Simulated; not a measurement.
**Group exchange: C2H8OSi + C3H8Si → CH8OSi2 + C4H8**

Species: C2H8OSi `CO[SiH2]C`, singlet; C3H8Si (prop-2-enylsilane) `C=CC[SiH3]`, singlet; CH8OSi2 `C[SiH2]O[SiH3]`, singlet; C4H8 (1-butene) `C=CCC`, singlet. The partners trade CH3 for SiH3: O–CH3 and C–SiH3 bonds give way to O–SiH3 and C–CH3.

Shapes, held fixed at every level: PBE0-D4/def2-TZVP. Flexible molecules stand in one conformer, not always the lowest. Programs: an electronic-structure code. Electronic energies: no zero-point or thermal term.

```json
{"level": "HF/def2-TZVPP", "kind": "Hartree–Fock", "ΔE (kJ/mol)": "-189.2", "less CCSD(T)/CBS estimate": "-16.3", "core time (sum over the molecules)": "–"}
{"level": "r2SCAN-D4/def2-TZVPP", "kind": "meta-GGA", "ΔE (kJ/mol)": "-167.0", "less CCSD(T)/CBS estimate": "+5.9", "core time (sum over the molecules)": "41 s"}
{"level": "PBE0-D4/def2-TZVPP", "kind": "global hybrid", "ΔE (kJ/mol)": "-160.9", "less CCSD(T)/CBS estimate": "+12.0", "core time (sum over the molecules)": "29 s"}
{"level": "wB97M-V/def2-TZVPP", "kind": "range-separated hybrid", "ΔE (kJ/mol)": "-166.8", "less CCSD(T)/CBS estimate": "+6.1", "core time (sum over the molecules)": "1.7 min"}
{"level": "wB97X-V/def2-TZVPP", "kind": "range-separated hybrid", "ΔE (kJ/mol)": "-165.7", "less CCSD(T)/CBS estimate": "+7.2", "core time (sum over the molecules)": "67 s"}
{"level": "CCSD/def2-TZVPP", "kind": "coupled cluster or CI", "ΔE (kJ/mol)": "-174.2", "less CCSD(T)/CBS estimate": "-1.3", "core time (sum over the molecules)": "–"}
{"level": "CCSD(T)/CBS estimate", "kind": "coupled cluster or CI", "ΔE (kJ/mol)": "-172.9", "less CCSD(T)/CBS estimate": "0.0", "core time (sum over the molecules)": "14 min"}
```

The highest level, CCSD(T)/CBS estimate, gives ΔE = -172.9 kJ/mol; the levels span -189.2 to -160.9. The column of differences is taken from that level and isn't an error. No measured value is set beside it here. The CBS estimate extrapolates MP2 from def2-TZVPP and def2-QZVPP and adds CCSD(T) − MP2 in the triple-zeta set, cores frozen. Core time is wall time times threads, on shared x86 and Arm servers, and rough.

Run times: 23 of the runs behind this (inputs of 12 atoms) needed 1.9 s to 6.1 min of wall time each (median 8.5 s), on 2 to 4 threads of Arm Neoverse V2 (where recorded), plus one NVIDIA H100 GPU for one of the runs. Among them: PBE0-D4/def2-TZVPP single point (4 runs), 1.9 to 6.5 s each on 2 to 4 threads; wB97X-V/def2-TZVPP single point (4 runs), 4.9 to 15 s each on 2 to 4 threads; wB97M-V/def2-TZVPP single point (4 runs), 7 to 23 s each on 2 to 4 threads; PBE0-D4/def2-TZVP vibrational analysis (3 runs), 1.8 to 6.1 min each on 2 to 4 threads. This isn't a like-for-like benchmark. Some hosts and some GPUs were shared with other jobs. The program was a development build.
